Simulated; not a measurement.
Polymorphs of TiHg3Sb2

All numbers below come from DFT PBE, scalar-relativistic, plane waves, PAW. Settings: cutoff 420 eV, Γ-centred meshes spaced at most about 0.3 Å⁻¹, and about 0.25 Å⁻¹ or finer for metals (2π included), Gaussian smearing. Spin is collinear in cells that carry moments; the others ran without spin or lost their moments.

The zero of energy is the elements' standard structures at the same level; no fitted shifts are applied. The references include crystalline Hg.

Temperature and zero-point effects are left out. Only the structures computed here compete, so a lower one can exist. For metals, differences of a few meV/atom aren't resolved. Weakly bound directions are ill-defined at this level, which has no dispersion term (P4mm), and this can change margins and order among such cells. These runs have no spin–orbit coupling, which can matter for Hg and Sb. The magnetic state reached may not be the lowest.

Invented guesses were relaxed alike, and ends that match in structure, energy and magnetic state were merged. ΔE counts from the first row. Coordination counts Sb atoms around Hg and Ti (those within 1.25 times the shortest such distance or 1.15 times the sum of covalent radii, 1.27 where that leaves under three; a plus sign parts nearer from farther groups; the shortest distance is added where it exceeds 1.18 times the sum of covalent radii; a slash parts the counts of unlike sites). The ends were matched against large subsets of the Crystallography Open Database and the Materials Project, so a missing match doesn't prove that a structure is unreported.

```tsv
#	reached from	type and space group	atoms	Å³/atom	coordination	ΔE (meV/atom)	gap on mesh (eV)	moments	in databases
1	Hf2CuSb3 type (P-4m2)	P-4m2 (No. 115)	6	25.2	Ti 4, Hg 4/1+4	0	0.00	none	no match
2	Zr2As3S type (P4mm)	P4mm (No. 99)	6	27.3	Ti 5, Hg 4 from 3.7 Å/5	7	0.00	none	no match
3	Sn3Te2Se type (P-3m1)	P-3m1 (No. 164)	6	26.9	Ti 6 from 3.5 Å, Hg 3+1/6 from 3.4 Å	79	0.00	none	no match
4	TbB2Ru3 type (P6/mmm)	P6/mmm (No. 191)	6	26.6	Ti 6, Hg 4 from 3.4 Å	357	0.00	none	no match
5	random cell	P6mm (No. 183)	6	45.9	Ti 6 from 5.6 Å, Hg 6 from 3.5 Å/6 from 3.6 Å/6 from 5.8 Å	730	0.00	parallel, 2.0 μB	no match
```

The lowest: Space group P-4m2 (No. 115), tetragonal, a = 4.647 Å, c = 7.007 Å. Ti has 4 Sb at 2.95 Å and 8 Hg at 3.22–3.29 Å; Hg on a site of symmetry -4m2 is surrounded by 4 Sb at 2.95 Å, 4 Hg at 3.22 Å and 4 Ti at 3.29 Å; around Hg on a site of symmetry 2mm lie 1 Sb at 2.96 Å, 2 Hg at 3.22 Å, 2 Ti at 3.22 Å and 4 Sb at 3.31 Å; Sb has 2 Ti at 2.95 Å, 3 Hg at 2.95–2.96 Å and 4 Hg at 3.31 Å. Its energy over the elements is +0.05 eV/atom. The separate elements lie lower, so it is unstable against them. An observed structure of this formula, if there is one, may be missing.

```yaml
crystal:
  lattice:
    - [4.64718, 0.00000, 0.00000]
    - [0.00000, 4.64718, 0.00000]
    - [0.00000, 0.00000, 7.00700]
  atoms:
    - { symbol: Ti, position: [0.00000, 0.00000, 0.00000] }
    - { symbol: Hg, position: [0.50000, 0.50000, 0.00000] }
    - { symbol: Hg, position: [0.00000, 0.50000, 0.31811] }
    - { symbol: Hg, position: [0.50000, 0.00000, 0.68189] }
    - { symbol: Sb, position: [0.00000, 0.50000, 0.74032] }
    - { symbol: Sb, position: [0.50000, 0.00000, 0.25968] }
```

The second: Space group P4mm (No. 99), tetragonal, a = 4.028 Å, c = 10.101 Å. Ti has 1 Sb at 2.79 Å, 4 Sb at 2.97 Å, 4 Hg at 3.52 Å and 4 Ti at 4.03 Å; Hg on a site of symmetry 2mm is surrounded by 4 Hg at 2.85 Å; around Hg on a site of symmetry 4mm lie 5 Sb at 2.90–2.94 Å, 4 Ti at 3.52 Å and 4 Hg at 4.03 Å; Sb on its first site is surrounded by 1 Hg at 2.90 Å and 4 Ti at 2.97 Å; 1 more site not described. Counting Sb atoms around Hg and Ti, the first has Ti 4, Hg 4/1+4 and the second has Ti 5, Hg 4 from 3.7 Å/5. Cells relaxed within their symmetry can be saddle points.

```yaml
crystal:
  lattice:
    - [4.02758, 0.00000, 0.00000]
    - [0.00000, 4.02758, 0.00000]
    - [0.00000, 0.00000, 10.10077]
  atoms:
    - { symbol: Ti, position: [0.00000, 0.00000, 0.60252] }
    - { symbol: Hg, position: [0.50000, 0.00000, 0.99446] }
    - { symbol: Hg, position: [0.00000, 0.50000, 0.99446] }
    - { symbol: Hg, position: [0.50000, 0.50000, 0.39745] }
    - { symbol: Sb, position: [0.50000, 0.50000, 0.68442] }
    - { symbol: Sb, position: [0.00000, 0.00000, 0.32669] }
```

Some types were kept out of the candidates beforehand, so the set may lack a known form.
